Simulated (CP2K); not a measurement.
An input for CP2K 2026.2 (TmGa3Hg3As2N4):

Contents of tmga3hg3as2n4_scf.inp:

```
&GLOBAL
  PROJECT tmga3hg3as2n4_scf
  RUN_TYPE ENERGY_FORCE
  PRINT_LEVEL LOW
&END GLOBAL
&FORCE_EVAL
  METHOD QS
  STRESS_TENSOR ANALYTICAL
  &DFT
    BASIS_SET_FILE_NAME BASIS_MOLOPT_UCL
    BASIS_SET_FILE_NAME BASIS_MOLOPT_UZH
    POTENTIAL_FILE_NAME GTH_POTENTIALS
    UKS T
    MULTIPLICITY 3
    &MGRID
      CUTOFF 450
      REL_CUTOFF 60
      NGRIDS 5
    &END MGRID
    &QS
      METHOD GPW
      EPS_DEFAULT 1.0E-10
    &END QS
    &KPOINTS
      SCHEME MONKHORST-PACK 8 4 3
      GAMMA_CENTERED T
      SYMMETRY T
      SYMMETRY_BACKEND SPGLIB
    &END KPOINTS
    &SCF
      SCF_GUESS ATOMIC
      EPS_SCF 1.0E-6
      MAX_SCF 150
      ADDED_MOS 37 39
      CHOLESKY OFF
      EPS_EIGVAL 1.0E-7
      &DIAGONALIZATION ON
        ALGORITHM STANDARD
      &END DIAGONALIZATION
      &MIXING ON
        METHOD PULAY_MIXING
        ALPHA 0.4
        BETA 1.5
        NBUFFER 6
      &END MIXING
      &SMEAR ON
        METHOD FERMI_DIRAC
        ELECTRONIC_TEMPERATURE [K] 580.226
      &END SMEAR
    &END SCF
    &XC
      &XC_FUNCTIONAL PBE
      &END XC_FUNCTIONAL
    &END XC
    &PRINT
      &KPOINTS ON
      &END KPOINTS
      &MULLIKEN ON
      &END MULLIKEN
      &MO ON
        ENERGIES T
        OCCUPATION_NUMBERS T
        &EACH
          QS_SCF 0
        &END EACH
        ADD_LAST NUMERIC
      &END MO
      &LOWDIN ON
      &END LOWDIN
      &HIRSHFELD ON
        SHAPE_FUNCTION DENSITY
      &END HIRSHFELD
    &END PRINT
  &END DFT
  &SUBSYS
    &CELL
      A 3.3630735449 0.0000000000 0.0000000000
      B -0.0265201250 8.2409654134 0.0000000000
      C -0.3138903666 -2.6871755300 9.6085835177
      PERIODIC XYZ
    &END CELL
    &COORD
      SCALED
      Tm  0.2956900000 0.8245900000 0.6887100000
      Ga  0.2826500000 0.2108800000 0.5578000000
      Ga  0.7733800000 0.8554100000 0.4503300000
      Ga  0.7778900000 0.4578200000 0.4945400000
      Hg  0.6109800000 0.7530600000 0.1913500000
      Hg  0.2778700000 0.2545500000 0.1902100000
      Hg  0.8092000000 0.4053800000 0.8659800000
      As  0.2966900000 0.1545400000 0.9294000000
      As  0.3238700000 0.6884200000 0.9374000000
      N   0.7901900000 0.3180200000 0.6283800000
      N   0.7846200000 0.6966400000 0.5745700000
      N   0.2782100000 0.9729700000 0.5295300000
      N   0.2691300000 0.3512800000 0.4060700000
    &END COORD
    &KIND Tm
      BASIS_SET DZVP-MOLOPT-SR-GTH-q23
      POTENTIAL GTH-PBE-q23
      MAGNETIZATION 2.0
    &END KIND
    &KIND Ga
      BASIS_SET DZVP-MOLOPT-PBE-GTH-q13
      POTENTIAL GTH-PBE-q13
      POTENTIAL_FILE_NAME POTENTIAL_UZH
    &END KIND
    &KIND Hg
      BASIS_SET DZVP-MOLOPT-PBE-GTH-q12
      POTENTIAL GTH-PBE-q12
      POTENTIAL_FILE_NAME POTENTIAL_UZH
    &END KIND
    &KIND As
      BASIS_SET DZVP-MOLOPT-PBE-GTH-q5
      POTENTIAL GTH-PBE-q5
      POTENTIAL_FILE_NAME POTENTIAL_UZH
    &END KIND
    &KIND N
      BASIS_SET DZVP-MOLOPT-PBE-GTH-q5
      POTENTIAL GTH-PBE-q5
      POTENTIAL_FILE_NAME POTENTIAL_UZH
    &END KIND
    &PRINT
      &ATOMIC_COORDINATES ON
      &END ATOMIC_COORDINATES
      &CELL ON
      &END CELL
    &END PRINT
  &END SUBSYS
  &PRINT
    &FORCES ON
    &END FORCES
    &STRESS_TENSOR ON
    &END STRESS_TENSOR
  &END PRINT
&END FORCE_EVAL
```

Potentials or basis: GTH_POTENTIALS Tm GTH-PBE-q23; POTENTIAL_UZH Ga GTH-PBE-q13, Hg GTH-PBE-q12, As GTH-PBE-q5, N GTH-PBE-q5; DZVP-MOLOPT-SR-GTH, DZVP-MOLOPT-PBE-GTH basis.

The run is started by

```console
$ OMP_NUM_THREADS=1 mpirun -n 8 cp2k.psmp -i tmga3hg3as2n4_scf.inp -o tmga3hg3as2n4_scf.out
```

Q: Does this run start?

A: The run stopped without a result. It printed:

tmga3hg3as2n4_scf.out:

```text

 CP2K| version string:                                       CP2K version 2026.2
 CP2K| Input file name                                     tmga3hg3as2n4_scf.inp

 GLOBAL| Force Environment number                                              1
 GLOBAL| Basis set file name                                    BASIS_MOLOPT_UCL
 GLOBAL| Potential file name                                      GTH_POTENTIALS
 GLOBAL| MM Potential file name                                     MM_POTENTIAL
 GLOBAL| Coordinate file name                                      __STD_INPUT__
 GLOBAL| Method name                                                        CP2K
[... 36 lines left out ...]
 *******************************************************************************
 *   ___                                                                       *
 *  /   \                                                                      *
 * [ABORT]                                                                     *
 *  \___/        Magnetization value cannot be imposed for this atom type      *
 *    |                                                                        *
 *  O/|                                                                        *
 * /| |                                                                        *
 * / \                                                    qs_kind_types.F:3524 *
 *******************************************************************************

 ===== Routine Calling Stack =====

            1 CP2K
```

Time and hardware: the PBE single point behind this (13 atoms in its input) lasted 0.74 s of wall time on 8 MPI ranks of Arm Neoverse V1. The host was shared, so the time is rough.
